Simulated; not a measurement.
Phonon spectrum of BaGa₂H₂

Level of theory: DFT PBE, scalar-relativistic, plane waves, PAW. Plane waves to 420 eV; Γ-centred k mesh 12×12×8; Fermi-Dirac smearing of 0.15 eV. No spin polarisation. Phonons by linear response, acoustic sum rule imposed.

Equilibrium structure at this level:
```
Ba Ga H
1.0
     4.55033    0.00000    0.00000
    -2.27516    3.94070    0.00000
     0.00000    0.00000    4.95591
Ba Ga H
1 2 2
Direct
  0.00000 0.00000 0.00000
  0.66667 0.33333 0.47021
  0.33333 0.66667 0.52979
  0.66667 0.33333 0.12677
  0.33333 0.66667 0.87323
```

The cell was relaxed from a distorted copy of a database structure. In a metal, frequencies and elastic constants depend on the k mesh and the smearing, soft modes and shear constants most. Some empty bands missed the eigensolver's threshold. Spin–orbit coupling is left out, which matters for heavy elements. The q mesh is coarse, so values between its points are rough.

Force constants from linear response on a 2×2×2 q mesh.

(1) Is the structure dynamically stable on the q mesh?

(2) Give the frequencies (cm⁻¹) at the zone-boundary points of high symmetry (interpolated where a point lies off the q mesh).

## Answers

(1) Yes, on this mesh: no mode is imaginary.

(2)
```json
{"point": "M", "q": "0.500 0.000 0.000", "frequencies": "64 79 82 92 107 141 158 160 190 692 710 764 789 1315 1328"}
{"point": "K", "q": "0.333 0.333 0.000", "frequencies": "58 80 80 109 130 130 156 156 186 684 742 742 796 1321 1321"}
{"point": "A", "q": "0.000 0.000 0.500", "frequencies": "70 70 74 74 90 90 160 195 195 708 708 758 758 1393 1403"}
{"point": "L", "q": "0.500 0.000 0.500", "frequencies": "61 64 86 91 118 128 154 164 187 675 726 740 771 1362 1383"}
{"point": "H", "q": "0.333 0.333 0.500", "frequencies": "66 88 88 104 117 117 153 153 188 698 727 727 759 1369 1369"}
```

The PBE phonon run behind this took 34 min of wall time on one thread of Intel Xeon at 2.7 GHz, with a peak memory of 1.7 GiB. Launch command: `dft run input.yaml --threads 1 --pin off --max-ram 2560MiB --backend cpu --events-out ev --progress --plain --runs-dir out`. The host was shared, and the program was a development build.
